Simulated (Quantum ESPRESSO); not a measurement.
The system is GaF.

```
Ga F
1.0
     0.00000    2.57696    2.57696
     2.57696    0.00000    2.57696
     2.57696    2.57696    0.00000
Ga F
1 1
Direct
  0.25000 0.25000 0.25000
  0.00000 0.00000 0.00000
```

The cell was built by a generator and needn't be a form met in nature.

```yaml
Program: Quantum ESPRESSO 7.5
Task: phonons
Functional: vdW-DF-cx
Potentials_or_basis: GBRV 1.5 PBE
Cutoff: 762 eV
Density_cutoff: 6095 eV
k_mesh: 4 × 4 × 4, shifted
Occupations: fermi-dirac, width 0.05 eV
Spin: no spin polarisation
Mixing_beta: 0.5
Most_SCF_iterations: 120
SCF_threshold: 4e-10 Ry
```

The cell and the atoms were relaxed first, to 21.71 Å³/atom (a = 3.945 Å, b = 3.945 Å, c = 3.945 Å, α = 60.00°, β = 60.00°, γ = 60.00°), and the response was taken there.

The first run showed a gap, so the response started from a second, tighter run with fixed occupations.

The run gives a transverse optical frequency of 83 cm⁻¹, an electronic dielectric constant of 4.13 and Born charges of ±1.51 e.

**Question.** What are the longitudinal frequency and the static dielectric constant?

**Answer.** The longitudinal mode lies at 221 cm⁻¹, 138 cm⁻¹ over the transverse one, and the static constant is 29.23. The two agree with the Lyddane-Sachs-Teller relation: (221/83)² = 7.09 and 29.23/4.13 = 7.08.

Caveat: the potentials were made for another functional, which shifts forces and pressure; the volume moved by over 15 % at a fixed basis, so the end points are rough.

Timing: the vdW-DF-cx phonon run behind this took 10 min (wall time) on one thread of Arm Neoverse V2. The host was shared with other jobs.
